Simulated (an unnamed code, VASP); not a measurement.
## MoS2 in VASP and in the unnamed code

File POSCAR:

```
MoS2
1.0
    3.1724512775      0.0000000000      0.0000000000
   -1.5862256388      2.7474233986      0.0000000000
    0.0000000000      0.0000000000     30.3619365903
S Mo
2 1
Direct
    0.3333333333      0.6666666667      0.6675247169
    0.3333333333      0.6666666667      0.7713348493
    0.6666666667      0.3333333333      0.7202199912
```

File INCAR.step1:

```
SYSTEM = MoS2
ALGO = Normal ; DIPOL = 0.5 0.5 0.720
EDIFF = 1E-4 ; ENCUT = 520
GGA = PE ; IDIPOL = 3
ISMEAR = 0 ; LASPH = .TRUE.
LCHARG = .FALSE. ; LDIPOL = .TRUE.
LREAL = .FALSE. ; LWAVE = .TRUE.
NBANDS = 20 ; NELM = 100
PREC = Accurate ; SIGMA = 0.04
```

The input INCAR.step2:

```
SYSTEM = MoS2
ALGO = Normal ; BPARAM = 11.95
CPARAM = 0.0093 ; DIPOL = 0.5 0.5 0.720
EDIFF = 1E-7 ; ENCUT = 520
IDIPOL = 3 ; ISIF = 2
ISMEAR = 0 ; ISTART = 1
IVDW_NL = 2 ; LASPH = .TRUE.
LCHARG = .TRUE. ; LDIPOL = .TRUE.
LELF = .TRUE. ; LMIXTAU = .TRUE.
LREAL = .FALSE. ; LUSE_VDW = .TRUE.
LVACPOTAV = .TRUE. ; LVHAR = .TRUE.
LWAVE = .FALSE. ; METAGGA = R2SCAN
NBANDS = 20 ; NELM = 100
PREC = Accurate ; SIGMA = 0.04
```

Contents of KPOINTS:

```
k-points
0
G
  15 15 1
  0 0 0
```

Input for the unnamed code:

```yaml
crystal:
  lattice:
    - [3.1724512775, 0.0, 0.0]
    - [-1.5862256388, 2.7474233986, 0.0]
    - [0.0, 0.0, 30.3619365903]
  atoms:
    - { symbol: S, position: [0.3333333333, 0.6666666667, 0.6675247169] }
    - { symbol: Mo, position: [0.6666666667, 0.3333333333, 0.7202199912] }
    - { symbol: S, position: [0.3333333333, 0.6666666667, 0.7713348493] }
basis:
  ecutwfc: 500
kpoints:
  mp_grid: { grid: [15, 15, 1] }
hamiltonian:
  xc: r2scan
  dispersion: rvv10
  pseudopotentials: { kind: paw, paw: { folder: soft_1 } }
scf:
  occupations: { method: gaussian, width: 0.04 }
  n_extra_bands: 7
  max_iter: 160
output:
  forces: true
  eigenvalues: true
efield:
  axis: 3
  dipole_correction: true
```

Alike in both runs: task single point; functional r2SCAN; dispersion rVV10; k mesh 15 × 15 × 1; occupations gaussian, width 0.04 eV; no spin polarisation.

|  | VASP | unnamed code |
| --- | --- | --- |
| version | VASP 6.6.1 | unnamed code |
| potentials or method | VASP PAW PBE potentials, release 64 (S, Mo_sv) | scalar-relativistic, plane waves, PAW |
| plane-wave cutoff (eV) | 520 | 500 |
| valence electrons in the cell | 26 | 26 |

```csv
,VASP,unnamed code,unnamed code less VASP
gap on the k mesh at the Fermi level (eV),1.85,1.84,-0.008
least direct gap on the mesh (eV),1.85,1.84,-0.008
rms of the force components (eV/Å),0.342,0.347,+0.0045
```

The functional is the same, so the differences come from potentials, cutoffs and numerics.

Caveats: the PAW data sets were made with another functional, which shifts forces and pressure a little (VASP). r2SCAN opens gaps a little over a GGA but as a rule still falls short of measured ones.

Run times:

|  | VASP | unnamed code |
| --- | --- | --- |
| wall time | not given | 57 s |
| run on | 1 core | 2 threads |
| processor | Intel Xeon Platinum 8488C (Sapphire Rapids) | Intel Xeon Platinum 8259CL (Skylake/Cascade Lake) |
| launch command | `mpirun -np 1 vasp_std > vasp.out` | `dft run input.yaml --threads 2 --pin off --max-ram 5120MiB --backend cpu --events-out ev --progress --plain --runs-dir out` |

Each time is that of a single run on a host shared with other jobs, which can slow it. A run may also have computed things that aren't shown. The unnamed code was a development build. These times show the scale of the cost.
